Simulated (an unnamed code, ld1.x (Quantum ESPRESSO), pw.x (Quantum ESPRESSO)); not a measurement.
**Co: does the RRKJ potential hold in the solid?**

Co, norm-conserving RRKJ (Kleinman–Bylander form), made with ld1.x (Quantum ESPRESSO) 7.5 (PBE, scalar-relativistic). Core [Ar], reference 3d7 4s2 4p0. Waves: 4p (bound, empty): rc 3.45 bohr; 3d (bound): rc 1.50 bohr; 4f channel at 0.35 Ry: rc 3.75 bohr; 4s (bound): rc 1.95 bohr. Local part: the s channel. Core correction: none. rho0 = 0.01.

Crystal test: diamond Co in pw.x 7.5, no spin, 9³ k-points, Fermi–Dirac smearing 0.01 Ry, cutoffs 145/580 Ry. The reference is all-electron LAPW (unnamed code) with the same functional, mesh and smearing; V0 and B0 come from Birch–Murnaghan fits to the pressures at five volumes. Errors are pseudo minus all-electron; Δ is the rms difference of the E(V) curves that follow from these fits, minima aligned, over ±6 % about the mean V0. Mesh and smearing are coarse, so the numbers serve the comparison and aren't converged zero-temperature values; the lattice is a test structure that the element need not adopt. Spin polarisation and strong correlation are left out, which matters for this element.

All-electron: a0 = 4.931 Å (V0 = 14.98 Å³/atom), B0 = 127.9 GPa.

**Question.** How far does the potential miss the all-electron equation of state?

**Answer.** mean pressure error (GPa): -13.04. The pressure does not cross zero within the volumes sampled, so no fit is given. The largest radius (3.75 bohr) exceeds half the bond length (2.02 bohr), so the spheres overlap, which is one possible source of error among others. This is a poor potential for the solid. Atomic configuration tests: 1 of 7 tests not solved or not reliable.

| V (Å³/atom) | P all-electron (GPa) | P pseudo (GPa) |
| --- | --- | --- |
| 14.201 | 7.80 | -11.98 |
| 14.574 | 3.79 | -12.08 |
| 14.948 | 0.32 | -12.20 |
| 15.322 | -2.70 | -12.38 |
| 15.695 | -5.32 | -12.67 |

**Question.** At the middle volume, how do free energy and pressure move when the wave cutoff is lowered (ecutrho kept at four times it)?

**Answer.**

| cutoff (Ry) | shift of F (meV/atom) | shift of P (GPa) |
| --- | --- | --- |
| 65 | +1858.0 | -170.56 |
| 87 | +61.3 | +0.26 |
| 116 | +5.0 | -0.52 |

Input at the middle volume:

```
&control
  calculation='scf', prefix='x', pseudo_dir='./', outdir='./tmp', tstress=.true., disk_io='none'
/
&system
  ibrav=0, nat=2, ntyp=1, ecutwfc=145, ecutrho=580, nbnd=17,
  occupations='smearing', smearing='fd', degauss=0.01
/
&electrons
  conv_thr=1e-09, mixing_beta=0.4, electron_maxstep=70
/
ATOMIC_SPECIES
Co 1.0 Co.UPF
CELL_PARAMETERS angstrom
  0.00000000 2.46335893 2.46335893
  2.46335893 0.00000000 2.46335893
  2.46335893 2.46335893 0.00000000
ATOMIC_POSITIONS crystal
Co 0.0000 0.0000 0.0000
Co 0.2500 0.2500 0.2500
K_POINTS automatic
9 9 9 0 0 0
```

```bash
pw.x < Co.scf.in > Co.scf.out
```

Lines of the output:

```
Message from routine setup:
     using ibrav=0 with symmetry is DISCOURAGED, use correct ibrav instead
     lattice parameter (alat)  =       6.5833  a.u.
     unit-cell volume          =     201.7482 (a.u.)^3
     number of electrons       =        18.00
     number of Kohn-Sham states=           17
     kinetic-energy cutoff     =     145.0000  Ry
     charge density cutoff     =     580.0000  Ry
     scf convergence threshold =      1.0E-09
     Exchange-correlation= PBE
     number of k points=    35  Fermi-Dirac smearing, width (Ry)=  0.0100
     iteration #  1     ecut=   145.00 Ry     beta= 0.40
     total energy              =    -110.70555078 Ry
     estimated scf accuracy    <       0.13521906 Ry
     iteration #  2     ecut=   145.00 Ry     beta= 0.40
     total energy              =    -110.73610570 Ry
     estimated scf accuracy    <       0.03899530 Ry
     iteration #  3     ecut=   145.00 Ry     beta= 0.40
     total energy              =    -110.74074685 Ry
     estimated scf accuracy    <       0.00346339 Ry
     iteration #  4     ecut=   145.00 Ry     beta= 0.40
     total energy              =    -110.74091750 Ry
     estimated scf accuracy    <       0.00006692 Ry
     iteration #  5     ecut=   145.00 Ry     beta= 0.40
     total energy              =    -110.74093837 Ry
     estimated scf accuracy    <       0.00000524 Ry
     iteration #  6     ecut=   145.00 Ry     beta= 0.40
     total energy              =    -110.74093738 Ry
     estimated scf accuracy    <       0.00000672 Ry
     iteration #  7     ecut=   145.00 Ry     beta= 0.40
     total energy              =    -110.74093842 Ry
     estimated scf accuracy    <       0.00000004 Ry
     iteration #  8     ecut=   145.00 Ry     beta= 0.40
     the Fermi energy is     9.3914 ev
!    total energy              =    -110.74093844 Ry
     estimated scf accuracy    <          4.6E-10 Ry
     smearing contrib. (-TS)   =      -0.01738053 Ry
     The total energy is F=E-TS. E is the sum of the following terms:
     one-electron contribution =     -28.48169561 Ry
     hartree contribution      =      32.57787789 Ry
     xc contribution           =     -21.08746710 Ry
     ewald contribution        =     -93.73227309 Ry
     convergence has been achieved in   8 iterations
          total   stress  (Ry/bohr**3)                   (kbar)     P=     -121.97
     Message from routine punch:
     Nothing written, as per user request (disk_io='none')
```

The run at the middle volume (35 k-points, 8 iterations) took about 67 s on one core of a shared host (Neoverse-V1, 32 threads, 247 GiB, load 25).
